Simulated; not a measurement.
**Which arrangement of a defect in corundum Al2O3 is lowest?**

Calculated with an electronic-structure code (density functional theory, PAW, plane waves); no spin–orbit coupling unless a column names it. Supercell Al48O71H, charge +1, a = 9.548 Å, b = 9.548 Å, c = 13.014 Å, α = 90.00°, β = 90.00°, γ = 120.00°, the single k point (¼, ¼, ¼) without its symmetry partners. All starts hold the same atoms, so total energies compare directly. Each was relaxed with PBEsol in a fixed cell; other functionals are single points on PBEsol atoms.

Starts (places in fractions of the cell):
- start 1: H started on an O site at (0.680, 0.514, 0.583)
- start 2: an O vacancy and H started in the widest void, 1.03 Å apart on the ideal sites at (0.680, 0.514, 0.583; 0.672, 0.445, 0.647)

Problem. Which start is likely to end lowest, and by about how much?

Solution. All starts ended in one structure, by their energies and neighbours.

```
  start  PBEsol energy above the lowest (eV)  HSE06 energy above the lowest (eV)  moment (μB; PBEsol, HSE06)        nearest atoms at the end (Å)
start 1                                 0.00                                0.00                 0 (no spin)  Al 1.92, Al 1.92, Al 2.16, Al 2.16
start 2                                 0.00                                0.00            0.0; 0 (no spin)  Al 1.92, Al 1.92, Al 2.16, Al 2.16
```

Start 1 ran without spin and the others with it, so the order mixes two treatments.

Nearest atoms count from the first placed atom, else from the first vacant site. Each end is a point of small forces, not tested as a minimum, and a lower structure may exist that no start reached.

Wall times with 120 atoms in the input: PBEsol relaxation (2 runs), 5.4 to 15 s each on one NVIDIA GB200 or GB300 GPU, with 8 threads; HSE06 single point (2 runs), 22 s to 10 min each on 7 to 8 threads, plus one NVIDIA GB200 GPU for one of the runs. They ran on 7 to 8 threads of Arm Neoverse V2, plus one NVIDIA GB200 or GB300 GPU for 3 of the runs. This isn't a like-for-like benchmark. The hosts were shared, and the program was a development build.
